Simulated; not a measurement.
Method: DFT PBE, scalar-relativistic, plane waves, PAW. All cells share a 420 eV cutoff and Γ-centred k meshes spaced at most about 0.3 Å⁻¹ (about 0.25 or finer for metals, 2π included). No spin polarisation.

These are static total energies at zero pressure.

Two forms of Te5Pd were relaxed alike.

A.

```xyz
6
Lattice="3.7893 2.1878 3.5689 -3.7893 2.1878 3.5689 0.0000 -4.3755 3.5689" Properties=species:S:1:pos:R:3 pbc="T T T"
Te    0.0000    0.0000    1.5454
Te    0.2269    2.1878    3.5689
Te   -2.0081   -0.8974    3.5689
Te    0.0000    0.0000    9.1612
Te    1.7812   -1.2904    3.5689
Pd    0.0000    0.0000    5.3533
```

B.

```xyz
6
Lattice="0.0000 4.4274 4.4274 4.4274 0.0000 4.4274 4.4274 4.4274 0.0000" Properties=species:S:1:pos:R:3 pbc="T T T"
Te    5.5342    5.5342    5.5342
Te    5.5342    3.3207    3.3207
Te    3.3207    3.3207    5.5342
Te    3.3207    5.5342    3.3207
Te    2.2137    2.2137    2.2137
Pd    0.0000    0.0000    0.0000
```

Question: Which is lower in energy, and by how much?

Answer: A is lower, by 0.56 eV/atom. A has space group R32 (No. 155), 29.6 Å³/atom and no gap on its mesh; B has space group F-43m (No. 216), 28.9 Å³/atom and no gap. Counting Te atoms around Pd (those within 1.25 times the shortest such distance or 1.15 times the sum of covalent radii, 1.27 where that leaves under three; the shortest distance is added where it exceeds 1.18 times the sum of covalent radii), A has Pd 6 and B has Pd 16 from 3.7 Å. A holds Te–Te bonds in all directions (shortest 2.99 Å); in B the shortest Te–Te distance is 3.13 Å, near bonding range too. Even the lower one lies +0.08 eV/atom against the reference forms of the elements (uncorrected), so neither is stable at this level. In A, Te on a site of symmetry 3 is surrounded by 4 Te at 2.99–3.09 Å; Te on a site of symmetry 2 has 2 Pd at 2.83 Å and 2 Te at 2.99 Å; around Pd lie 6 Te at 2.83 Å. In B, Te on a site of symmetry 3m has 6 Te at 3.13 Å, 3 Te at 3.67 Å and 3 Pd at 3.67 Å; around Te on a site of symmetry -43m lie 12 Te at 3.67 Å and 4 Pd at 3.83 Å; Pd has 16 Te at 3.67–3.83 Å. Both come from invented guesses.

Spin–orbit coupling, which can matter for Te, is left out. Cells relaxed within their symmetry can be saddle points.
